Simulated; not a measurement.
## Ordered cells of (In,Sc)N on the wurtzite lattice

Small ordered supercells, each relaxed with r2SCAN in a PAW code; x is the share of Sc. They stand for particular orderings, not for the random alloy. Computed values alone, no measurements; non-magnetic cells, some hypothetical.

- ScIn3N4 (Pm, 8 atoms): the symmetry is Pm (No. 6, monoclinic); conventional cell a = 5.639 Å, b = 3.543 Å, c = 6.119 Å, β = 90.0°, 15.28 Å³ an atom. In is surrounded by 4 N at 2.15–2.17 Å; In is surrounded by 4 N at 2.15–2.18 Å; In is surrounded by 4 N at 2.17 Å; Sc is surrounded by 4 N at 2.10–2.11 Å; N is surrounded by 1 Sc at 2.10 Å and 3 In at 2.17 Å; N is surrounded by 2 Sc at 2.11 Å and 2 In at 2.17–2.18 Å; N is surrounded by 4 In at 2.15–2.17 Å; N is surrounded by 1 Sc at 2.10 Å and 3 In at 2.16 Å.
- Sc3InN4 (P-6m2, 8 atoms, coordination lost): the symmetry is P-6m2 (No. 187, hexagonal); conventional cell a = 3.724 Å, c = 9.141 Å, 13.72 Å³ an atom. In is surrounded by 5 N at 2.15–2.37 Å; Sc is surrounded by 5 N at 2.15–2.20 Å; Sc is surrounded by 5 N at 2.15–2.32 Å; N is surrounded by 4 Sc at 2.15–2.20 Å and 1 In at 2.37 Å; N is surrounded by 5 Sc at 2.15–2.25 Å; N is surrounded by 3 In at 2.15 Å and 2 Sc at 2.32 Å.
- Sc3InN4 (Pmm2, 8 atoms, coordination lost): the symmetry is Pmm2 (No. 25, orthorhombic); conventional cell a = 3.727 Å, b = 4.552 Å, c = 6.468 Å, 13.72 Å³ an atom. In is surrounded by 5 N at 2.19–2.28 Å; Sc is surrounded by 5 N at 2.10–2.28 Å; Sc is surrounded by 5 N at 2.16–2.28 Å; Sc is surrounded by 5 N at 2.15–2.28 Å; N is surrounded by 3 Sc at 2.15–2.16 Å and 2 In at 2.28 Å; N is surrounded by 5 Sc at 2.15–2.28 Å; N is surrounded by 3 Sc at 2.10–2.28 Å and 2 In at 2.19 Å; N is surrounded by 4 Sc at 2.12–2.28 Å and 1 In at 2.20 Å.

d is direct, i indirect.
```csv
cell,x,volume (Å³/atom),"gap, PBE (eV)","gap, r2SCAN (eV)","gap, PBE+SOC (eV)"
"ScIn3N4 (Pm, 8 atoms)",0.250,15.28,0.75 d (Γ),1.04 d (Γ),0.75 d (Γ)
"Sc3InN4 (P-6m2, 8 atoms, coordination lost)",0.750,13.72,1.34 d (Γ),1.70 d (Γ),1.34 d (Γ)
"Sc3InN4 (Pmm2, 8 atoms, coordination lost)",0.750,13.72,1.42 i (Γ → Γ–X (0.60)),1.77 i (S → Γ–X (0.62)),1.41 i (Γ → Γ–X (0.62))
```

Only the levels marked +SOC include spin-orbit coupling.

Where an edge lies off the special points, it is a point of the mesh or the k point where a search put PBE's edge or least direct gap, reused for the other functionals, whose own edges may lie a little apart.

Timing: 15 timed runs behind this (inputs of 8 atoms) took 10 to 93 s of wall time each (median 57 s), on 4 threads of Arm Neoverse V1 or Arm Neoverse V2. Of these: PBE band structure (3 runs), 10 to 16 s each; r2SCAN single point (3 runs), 15 to 25 s each; PBE relaxation (3 runs), 45 to 85 s each; r2SCAN relaxation (3 runs), 57 to 82 s each. Launch command: `dft run input.yaml --threads 4 --pin off --max-ram 6451MiB --backend cpu --events-out ev --progress --plain --runs-dir out`. Each time covers all that its run computed. The hosts were shared with other jobs. The program was a development build.
